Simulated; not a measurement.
**Structures of Cs$_{3}$Mn: which is lowest?**

Plane-wave DFT with scalar-relativistic PAW potentials, cutoff 420 eV, Γ-centred meshes chosen by cell and gap, Gaussian smearing with energies taken to zero width. Every cell was relaxed (cell and atoms) in a run of its own, within the symmetry of its start. Functional: PBE.

Relaxed structures (starts from databases or built by putting these elements on another compound's sites):
A. Pm-3n, 8 atoms in the computed cell, a = 8.336 Å; sites (symmetry × multiplicity) Cs -4m.2 × 6, Mn m-3. × 2; start: built
B. Pm-3m, 4 atoms in the computed cell, a = 6.626 Å; sites (symmetry × multiplicity) Cs 4/mm.m × 3, Mn m-3m × 1; start: built

Q: Rank them by energy. Could pressure change the order?

A:
| structure | group | E − E(lowest) (meV/atom) | V (Å³/atom) | gap on mesh (eV) |
| --- | --- | --- | --- | --- |
| B | Pm-3m | 0.0 | 72.74 | 0.00 |
| A | Pm-3n | 2.7 | 72.41 | 0.00 |

B and A are level within the 5 meV/atom that separate runs leave open. The two lowest differ in volume by under 3 %, too little for a first-order estimate of what pressure does to that pair (other pairs aren't weighed here). Other structures may lie lower than all of these, and vibrations aren't counted.

Spin-orbit coupling is left out, which matters for the bands of heavy elements. Only parallel moments were tried here. Magnetic cells started from one order each; another order can shift an energy by tens of meV per atom.

Of two timed runs behind this (PBE cell relaxation; inputs of 4 to 8 atoms), the shorter needed 38 s of wall time and the longer 2.8 min, on one thread of AMD EPYC 9R45 (Zen 5). Launch command: `dft run input.yaml --threads 1 --pin off --max-ram 2560MiB --backend cpu --events-out ev --progress --plain --runs-dir out`. The hosts were shared, so the times are rough. The program was a development build.
